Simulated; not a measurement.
Level of theory: DFT PBE, scalar-relativistic, plane waves, PAW. All cells share a 420 eV cutoff and Γ-centred k meshes spaced at most about 0.3 Å⁻¹ (about 0.25 or finer for metals, 2π included). No spin polarisation in the final relaxations.

These are static total energies at zero pressure.

Two relaxed structures of HfH2F2:

1.

```xyz
5
Lattice="3.2377 0.0000 0.0000 -1.6188 2.8039 0.0000 0.0000 0.0000 6.1931" Properties=species:S:1:pos:R:3 pbc="T T T"
Hf    0.0000    0.0000    0.0000
H     1.6188    0.9346    5.6409
H     0.0000    1.8693    0.5522
F     0.0000    1.8693    4.6179
F     1.6188    0.9346    1.5752
```

2.

```xyz
5
Lattice="-1.6809 2.2961 3.3681 1.6809 -2.2961 3.3681 1.6809 2.2961 -3.3681" Properties=species:S:1:pos:R:3 pbc="T T T"
Hf    0.0000    0.0000    0.0000
H     0.0000    2.2961    2.4587
H     1.6809    0.0000    0.9094
F     0.0000    0.0000    4.5846
F     0.0000    0.0000    2.1516
```

**Question.** Which would you expect to be lower, and how large is the difference?

**Answer.** Cell 1 is lower, by 0.39 eV/atom. Cell 1 has space group P-3m1 (No. 164), 11.2 Å³/atom and a gap of 1.86 eV on its mesh; cell 2 has space group Immm (No. 71), 10.4 Å³/atom and no gap. Counting F or H atoms around Hf (for each partner element, those within 1.25 times its shortest distance or 1.15 times the sum of covalent radii, where it is the nearest in units of that sum or under 1.3), cell 1 has Hf 12 and cell 2 has Hf 6. In cell 1, Hf is surrounded by 6 H at 1.95 Å and 6 F at 2.44 Å; H has 3 Hf at 1.95 Å, 4 F at 2.13 Å and 3 H at 2.17 Å; F has 4 H at 2.13 Å and 3 Hf at 2.44 Å. In cell 2, Hf is surrounded by 4 H at 1.91 Å and 2 F at 2.15 Å; H is surrounded by 1 H at 1.82 Å, 2 Hf at 1.91 Å, 2 F at 2.09 Å and 2 F at 2.32 Å; F is surrounded by 2 H at 2.09 Å, 1 Hf at 2.15 Å, 2 H at 2.32 Å and 1 F at 2.43 Å. Both come from invented guesses. A third cell relaxed alike, in Cmmm, lies 118 meV/atom below the lower of the two.

Weakly bound directions are ill-defined at this level, which has no dispersion term (P-3m1), and this can change margins and order among such cells. These runs have no spin–orbit coupling, which can matter for Hf. Kohn–Sham gaps at this level usually fall short of measured ones. With hydrogen, zero-point motion can shift such differences by 10 meV/atom or more. Cells relaxed within their symmetry can be saddle points.

Time and hardware: 3 of the runs behind this (PBE cell relaxation; inputs of 5 atoms) took 31 s to 5.3 min of wall time each, on one thread of Arm Neoverse V1. Launch command: `dft run input.yaml --threads 1 --pin off --max-ram 2560MiB --backend cpu --events-out ev --progress --plain --runs-dir out`. The hosts were shared, so the times are rough. The program was a development build.
